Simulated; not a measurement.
In₃Sb₂N, ordered on the zincblende lattice with 6 atoms a cell, 6 atoms and 74 valence electrons in a cell of about 164 Å³, was run 6 times in a PAW code, each time on 4 threads of Arm Neoverse V2, with other jobs on the host. The times are single readings and vary with the host's load.

| run | k mesh | irreducible k | cutoff (eV) | plane waves | bands | SCF iterations | wall time | peak host memory (GiB) |
| --- | --- | --- | --- | --- | --- | --- | --- | --- |
| relaxation, PBE | 8×8×8 | 59 | 420 | 3287 | 45 | 65 | 89 s | 0.68 |
| relaxation, r2SCAN | 8×8×8 | 59 | 500 | 4137 | 45 | 39 | 2.3 min | 1.1 |
| bands, PBE | 8×8×8 | 59 | 420 | 3205 | 42 | 6 | 18 s | 0.83 |
| single point, r2SCAN | 8×8×8 | 59 | 500 | 4137 | 42 | 7 | 21 s | 0.93 |
| single point, HSE06 | 6×6×6 | 30 | 420 | 3205 | 42 | 30 | 9.7 min | 5.1 |
| single point, PBE+SOC | 8×8×8 | 59 | 420 | 3205 | 84 | 10 | 89 s | 2.2 |

The slowest run (single point, HSE06) took about 30 times as long as the quickest (bands, PBE).

Only the levels marked +SOC include spin-orbit coupling.
